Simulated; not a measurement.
The calculation used an electronic-structure code, DFT PBE, scalar-relativistic, plane waves, PAW. All cells share a 420 eV cutoff and Γ-centred k meshes spaced about 0.3 Å⁻¹ or finer (0.25 for metals, 2π included). No spin polarisation.

Temperature and zero-point effects are left out.

Two forms of Al2As5 were relaxed alike.

A.

```
CELL_PARAMETERS angstrom
3.96459 0.00000 0.00000
-1.98230 3.43344 0.00000
0.00000 0.00000 23.71606
ATOMIC_POSITIONS crystal
Al 0.00000 0.00000 0.42447
Al 0.66667 0.33333 0.28332
Al 0.33333 0.66667 0.14203
Al 0.00000 0.00000 0.00074
As 0.33333 0.66667 0.46315
As 0.00000 0.00000 0.31877
As 0.66667 0.33333 0.17753
As 0.33333 0.66667 0.03614
As 0.00000 0.00000 0.89412
As 0.33333 0.66667 0.84317
As 0.33333 0.66667 0.69340
As 0.66667 0.33333 0.74674
As 0.66667 0.33333 0.55445
As 0.00000 0.00000 0.60747
```

B.

```
CELL_PARAMETERS angstrom
1.90089 1.09748 11.03533
-1.90089 1.09748 11.03533
0.00000 -2.19496 11.03533
ATOMIC_POSITIONS crystal
Al 0.07264 0.07264 0.07264
Al 0.92736 0.92736 0.92736
As 0.21628 0.21628 0.21628
As 0.78372 0.78372 0.78372
As 0.35829 0.35829 0.35829
As 0.64171 0.64171 0.64171
As 0.50000 0.50000 0.50000
```

**Question.** Which is lower in energy, and by how much?

**Answer.** A is lower, by 204 meV/atom. A has space group P3m1 (No. 156), 23.1 Å³/atom and no gap on its mesh; B has space group R-3m (No. 166), 19.7 Å³/atom and no gap. Counting As atoms around Al (those within 1.25 times the shortest such distance or 1.15 times the sum of covalent radii), A has Al 4 and B has Al 6. A holds As–As nets (shortest 2.59 Å); in B the shortest As–As distance is 2.74 Å, near bonding range too. In A, Al on its first site has 4 As at 2.47–2.51 Å; around Al on its second site lie 4 As at 2.44–2.51 Å; around As on its first site lie 3 Al at 2.47 Å and 3 As at 3.15 Å; 11 more sites not described. In B, around Al lie 6 As at 2.64–2.70 Å; around As on a site of symmetry 3m lie 3 Al at 2.64 Å and 3 As at 2.74 Å; As on a second site of symmetry 3m has 3 Al at 2.70 Å and 3 As at 2.75 Å; 1 more site not described. Both come from trial cells of a structure search.

No dispersion correction is applied, so the spacing and binding between layers, chains or molecules are poorly described (P3m1), and this can change margins and order among such cells. The zero gap of P3m1 may come from the functional, which often closes small gaps, or the cell may be a true semimetal. In R-3m an odd number of electrons in the primitive cell allows no gap without spin; a larger cell or a magnetic state could open one. With atoms moved at random, A came back. B had no clear such test and can be a saddle point.

The 204 meV/atom preference for A follows from its local bonding. Its coordinates describe a slab of tetrahedral AlAs stacked with buckled arsenic bilayers like those of grey arsenic. Al thus gets the four sp³ bonds usual in III–V compounds, while As is either four-bonded or three-bonded with a lone pair. This count satisfies the octet throughout, so the missing gap probably reflects band overlap, perhaps from the arsenic bilayers or the polar slab, rather than unfilled bonds.

B instead resembles a simple-cubic packing, with Al surrounded by 6 As at a stretched 2.64–2.70 Å. There are too few electrons for a two-centre pair in every contact, so the bonding is delocalised and individually weaker. Its smaller volume, 19.7 against 23.1 Å³/atom, suggests that compression would narrow the difference.

Because A is in effect an intergrowth of AlAs and arsenic, its advantage over B may signal a tendency to phase separation, and does not establish Al2As5 as a stable compound.

Of two of the runs behind this (PBE cell relaxation; inputs of 7 to 14 atoms), the shorter took 9.6 min of wall time and the longer 17 min, on one thread of Intel Xeon at 2.7 GHz. Launch command: `dft run input.yaml --threads 1 --pin off --max-ram 2560MiB --backend cpu --events-out ev --progress --plain --runs-dir out`. The hosts were shared, and the program was a development build.
